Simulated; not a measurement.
## YSi₂Ni₂: reading a single point

```
Y Ni Si
1.0
     0.00000    3.89383    0.00000
     3.89383    0.00000    0.00000
     1.94692    1.94692   -4.76153
Y Ni Si
1 2 2
Direct
  0.00000 0.00000 0.00000
  0.75000 0.25000 0.50000
  0.25000 0.75000 0.50000
  0.37500 0.37500 0.25000
  0.62500 0.62500 0.75000
```

Level: PBE, no spin polarisation; 420 eV; 7×7×7 Γ-centred mesh; cold occupations (width 0.0261 eV); the program, fixed geometry.

Charges: Bader charges in e: Y +1.63, Si -0.23, Ni -0.59. In the mean Y gives up most and Ni takes most.
Forces: The largest is on Si4 (and as large on other atoms): 0.08 eV/Å, components (0.00, 0.00, -0.08). It makes 59° with the line to a nearest neighbour, Ni2 at 2.28 Å.
Electronic structure: It is a metal, with about 3.7 states/eV a cell as the mean within 0.25 eV of the Fermi level, mostly Ni d (53 %), Si p (20 %) and Y d (19 %).
Formation energy: -0.85 eV an atom against the elements' usual phases (free molecules for gases, crystals otherwise, with no correction for O₂ or N₂), so it is bound against them; other compounds may still compete. Relaxing would lower it.
Stress: The pressure is 6.1 GPa (compression positive), so with the atoms held at these fractions the cell would first expand. The principal stresses 5.0, 6.6, 6.6 GPa differ, so its shape would change too.

Origin: a known structure type with other elements, at an estimated volume, so it need not be a known compound. Caveats: no spin polarisation, so a magnetic state may lie lower.

Cost: the run behind this (5 atoms in its input) took 43 s on one thread (processor not recorded). The program was a development build.
